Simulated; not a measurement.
# CsGeBr3 (cubic perovskite) under strain

CsGeBr3 in the cubic perovskite structure, relaxed with r2SCAN in a PAW code. It is cubic, Pm-3m (No. 221); a = 5.557 Å in the conventional setting, 34.33 Å³ an atom. Cs has 12 Br at 3.93 Å; Ge has 6 Br at 2.78 Å; Br has 2 Ge at 2.78 Å and 4 Cs at 3.93 Å.

The axes x, y and z are those of this cell:
```xyz
5
Lattice="5.5574 0.0000 0.0000 0.0000 5.5574 0.0000 0.0000 0.0000 5.5574" Properties=species:S:1:pos:R:3 pbc="T T T"
Cs    0.0000    0.0000    0.0000
Ge    2.7787    2.7787    2.7787
Br    2.7787    2.7787    0.0000
Br    2.7787    0.0000    2.7787
Br    0.0000    2.7787    2.7787
```

Unstrained: The PBE gap is direct at R: 0.632 eV. With r2SCAN the gap is 0.750 eV and direct, at R. With HSE06 the gap is 1.099 eV and direct, at R. Meshes: PBE 6×6×6, r2SCAN 6×6×6, HSE06 4×4×4. Strains are changes of length per length. After each strain the atoms were relaxed again with r2SCAN within the symmetry that the strain leaves, so tilts or polar shifts that break it weren't tested; points keep the names that they have in the unstrained zone. The cell comes from a prototype generator: it can be a known phase or a hypothetical one. Spin polarisation is off.

Changes of the least gap in eV (an overlap counts as a negative gap):
```csv
strain,volume change (%),space group,PBE,r2SCAN,HSE06,"energy rise, r2SCAN (meV/atom)"
uniaxial +2.0 % along x,+2.0,P4/mmm,+0.001,+0.002,+0.011,2.9
uniaxial -1.0 % along z,-1.0,P4/mmm,-0.072,-0.077,-0.080,0.2
isotropic +2.5 % on every length,+7.7,Pm-3m,+0.314,+0.338,+0.361,17.0
"epitaxial +2.5 % in the xy plane, free normal strain -0.94 %",+4.1,P4/mmm,+0.090,+0.098,+0.112,9.0
```

Uniaxial +2.0 % along x, other directions held. HSE06: the gap goes from 1.099 to 1.110 eV (+0.011 eV). Stress change with r2SCAN, compression positive: xx -0.96, yy -0.21, zz -0.21 GPa.

Uniaxial -1.0 % along z, other directions held. HSE06: the gap goes from 1.099 to 1.019 eV (-0.080 eV). Stress change with r2SCAN, compression positive: xx +0.11, yy +0.11, zz +0.57 GPa.

Isotropic +2.5 % on every length. HSE06: the gap goes from 1.099 to 1.460 eV (+0.361 eV). Stress change with r2SCAN, compression positive: xx -1.58, yy -1.58, zz -1.58 GPa. For HSE06, dE_g/d ln V = 4.9 eV over this step.

Epitaxial +2.5 % in the xy plane, free normal strain -0.94 %. HSE06: the gap goes from 1.099 to 1.211 eV (+0.112 eV). Stress change with r2SCAN, compression positive: xx -1.29, yy -1.29, zz -0.02 GPa.

The runs are scalar-relativistic, without spin-orbit coupling.

The meshes of the hybrids are coarse, so their gaps aren't converged to the digits shown.

Wall-clock times with 5 atoms in the input: PBE single point (5 runs), 9.1 to 19 s each; r2SCAN single point (5 runs), 21 to 40 s each; HSE06 single point (5 runs), 6 to 9.2 min each. They ran on 2 threads (processor not recorded). Launch command: `dft run input.yaml --threads 2 --pin off --max-ram 2211MiB --backend cpu --events-out ev --progress --plain --runs-dir out`. The times give a sense of scale, and aren't a controlled comparison. The program was a development build.
